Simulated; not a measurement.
**Relaxing lithium (hcp)**

All numbers below come from DFT, PBEsol, plane waves (420 eV) with PAW, scalar-relativistic. The PAW files were generated under PBE, with cores re-solved for the functional.

k-point mesh 12×12×6, Fermi-Dirac smearing 0.1 eV, no spin polarisation. Cell and atoms relax.

Starting structure:

```yaml
crystal:
  lattice:
    - [3.12643, 0.00000, 0.00000]
    - [-1.56321, 2.70756, 0.00000]
    - [0.00000, 0.00000, 5.10545]
  atoms:
    - { symbol: Li, position: [0.33333, 0.66667, 0.25000] }
    - { symbol: Li, position: [0.66667, 0.33333, 0.75000] }
```

Question: What cell does the relaxation end in?

Answer: P6_3/mmc with a = 3.057 Å, c = 4.987 Å (c/a = 1.631); 20.18 Å³ per atom against 21.61 at the start (-6.6 %).

Question: How much energy does the relaxation gain?

Answer: 3.6 meV per atom.

Timing: the PBEsol relaxation behind this (2 atoms in its input) took 3.2 s (wall time) on 2 threads of Intel Xeon Platinum 8488C (Sapphire Rapids). The host was shared, so the time is rough. The program was a development build.
